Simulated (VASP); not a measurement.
**VASP 6.6.1 run: BeSe**

INCAR

```
PREC = Accurate
LWAVE = .FALSE.
IBRION = -1
NELM = 100
LREAL = .FALSE.
SIGMA = 0.3
GGA = PE
NSW = 0
LCHARG = .FALSE.
ENCUT = 520
NBANDS = 11
LASPH = .TRUE.
ISIF = 2
ISMEAR = -5
EDIFF = 1E-7
```

KPOINTS

```
KPOINTS created by Atomic Simulation Environment
0
Gamma
8 8 8
0 0 0
```

POSCAR

```
Be Se
 1.0000000000000000
     0.0999355585000000    2.5730836561000001    2.5730836561000001
     2.5730836561000001    0.0999355585000000    2.5730836561000001
     2.5730836561000001    2.5730836561000001    0.0999355585000000
 Be  Se
   1   1
Cartesian
  0.0120850504904467  0.0120850504904467  0.0120850504904467
  1.2994406671845529  1.2994406671845529  1.2994406671845531
```

The recommended PBE PAW datasets give the neutral cell 8 valence electrons.

Command

```
mpirun -np 1 vasp_std
```

OSZICAR

```
N       E                     dE             d eps       ncg     rms          rms(c)
DAV:   1     0.225978267110E+02    0.22598E+02   -0.36458E+03  1430   0.613E+02
DAV:   2    -0.768676190938E+01   -0.30285E+02   -0.29310E+02  1890   0.112E+02
DAV:   3    -0.892293297916E+01   -0.12362E+01   -0.12340E+01  1829   0.230E+01
DAV:   4    -0.892806049568E+01   -0.51275E-02   -0.51269E-02  1715   0.168E+00
DAV:   5    -0.892807578685E+01   -0.15291E-04   -0.15291E-04  1805   0.943E-02    0.369E+00
DAV:   6    -0.881066526873E+01    0.11741E+00   -0.66144E-02  1713   0.139E+00    0.226E+00
DAV:   7    -0.876627932593E+01    0.44386E-01   -0.11570E-01  1827   0.179E+00    0.291E-01
DAV:   8    -0.876756181387E+01   -0.12825E-02   -0.42808E-03  1610   0.417E-01    0.593E-02
DAV:   9    -0.876761840766E+01   -0.56594E-04   -0.98858E-05  1954   0.656E-02    0.201E-02
DAV:  10    -0.876764232460E+01   -0.23917E-04   -0.19817E-05  1614   0.277E-02    0.918E-03
DAV:  11    -0.876764539865E+01   -0.30741E-05   -0.35291E-06  1822   0.118E-02    0.214E-03
DAV:  12    -0.876764559566E+01   -0.19701E-06   -0.27887E-07  1673   0.322E-03    0.416E-04
DAV:  13    -0.876764560479E+01   -0.91259E-08   -0.37288E-08  1653   0.117E-03
   1 F= -.87676456E+01 E0= -.87676456E+01  d E =0.000000E+00
```

From OUTCAR

```
k-points           NKPTS =     65   k-points in BZ     NKDIM =     65   number of bands    NBANDS=     11

   NELECT =       8.0000    total number of electrons

   dimension x,y,z NGX =    28 NGY =   28 NGZ =   28
   dimension x,y,z NGXF=    56 NGYF=   56 NGZF=   56

  energy-cutoff  :      520.00
  volume of cell :       32.09
      direct lattice vectors                 reciprocal lattice vectors
     0.099935558  2.573083656  2.573083656    -0.206022738  0.198320213  0.198320213
     2.573083656  0.099935558  2.573083656     0.198320213 -0.206022738  0.198320213
     2.573083656  2.573083656  0.099935558     0.198320213  0.198320213 -0.206022738

 k-points in reciprocal lattice and weights: KPOINTS created by Atomic Simulation Env
   0.00000000  0.00000000  0.00000000       0.002
   0.12500000  0.00000000  0.00000000       0.012
   0.25000000  0.00000000  0.00000000       0.012
   0.37500000  0.00000000  0.00000000       0.012
   0.50000000  0.00000000  0.00000000       0.006
   0.12500000  0.12500000  0.00000000       0.012
   0.25000000  0.12500000  0.00000000       0.023
   0.37500000  0.12500000  0.00000000       0.023
   ...

 E-fermi :   4.1835

 k-point     1 :       0.0000    0.0000    0.0000
  band No.  band energies     occupation
      1     -10.2603      2.00000
      2       3.5645      2.00000
      3       4.1352      2.00000
      4       4.1352      2.00000
      5       7.9871      0.00000
      6       9.1878      0.00000
      7       9.1878      0.00000
      8       9.2495      0.00000
      9      16.3354      0.00000
     10      16.6498      0.00000
     11      16.6498      0.00000

 k-point     2 :       0.1250    0.0000    0.0000
  band No.  band energies     occupation
      1     -10.0850      2.00000
      2       2.6693      2.00000
      3       3.4200      2.00000
      4       3.8661      2.00000
      5       8.2403      0.00000
      6       9.2412      0.00000
      7       9.5691      0.00000
      8      10.7012      0.00000
      9      15.4240      0.00000
     10      15.7629      0.00000
     11      16.4438      0.00000

 k-point     3 :       0.2500    0.0000    0.0000
  band No.  band energies     occupation
      1      -9.6026      2.00000
      2       0.4241      2.00000
      3       2.9853      2.00000
      4       3.3503      2.00000
      5       8.3862      0.00000
      6       9.6458      0.00000
      7      10.0776      0.00000
      8      12.7659      0.00000
      9      14.9275      0.00000
     10      15.6635      0.00000
     11      16.2282      0.00000

 k-point     4 :       0.3750    0.0000    0.0000
  band No.  band energies     occupation
      1      -8.9920      2.00000
      2      -1.4038      2.00000
      3       2.6636      2.00000
      4       2.9461      2.00000
      5       8.3259      0.00000
      6       9.7537      0.00000
      7      10.0795      0.00000
      8      13.8043      0.00000
      9      15.8316      0.00000
     10      17.2026      0.00000
     11      17.2942      0.00000

 k-point     5 :       0.5000    0.0000    0.0000
  band No.  band energies     occupation
      1      -8.6753      2.00000
      2      -2.1424      2.00000
      3       2.5493      2.00000
      4       2.8000      2.00000
      5       8.2866      0.00000
      6       9.6869      0.00000
      7       9.9893      0.00000
      8      13.9548      0.00000
      9      17.1168      0.00000
     10      18.7632      0.00000
     11      19.0917      0.00000

 ...

  Total        1.4456860      1.4456860      1.4456860     -0.6152844     -0.6152844     -0.6152844
  in kB       72.1850902     72.1850902     72.1850902    -30.7219955    -30.7219955    -30.7219955
  external PRESSURE =      72.1850902 kB  Pullay stress =       0.0000000 kB

 POSITION                                       TOTAL-FORCE (eV/Angst)
 -----------------------------------------------------------------------------------
      0.01209      0.01209      0.01209         0.011385      0.011385      0.011385
      1.29944      1.29944      1.29944        -0.011385     -0.011385     -0.011385
 -----------------------------------------------------------------------------------
    total drift:                               -0.000024     -0.000024     -0.000024

  FREE ENERGIE OF THE ION-ELECTRON SYSTEM (eV)
  ---------------------------------------------------
  free  energy   TOTEN  =        -8.7676456048 eV

  energy  without entropy=       -8.7676456048  energy(sigma->0) =       -8.76764560
```

It converged. Results: gap between bands v and c on the k mesh 2.23 eV; least direct gap on the k mesh 3.85 eV; pressure 7.2 GPa; largest force 0.02 eV/Å. Band v is the last that the valence electrons fill when counted band by band, and c is the next.

On sound settings PBE gives a gap of 2.23 eV on its mesh and a pressure of 7.2 GPa for the intended cell.

The run took about 23 s on one core of a shared host (Intel Xeon Platinum 8488C) and held 0.17 GiB at most.
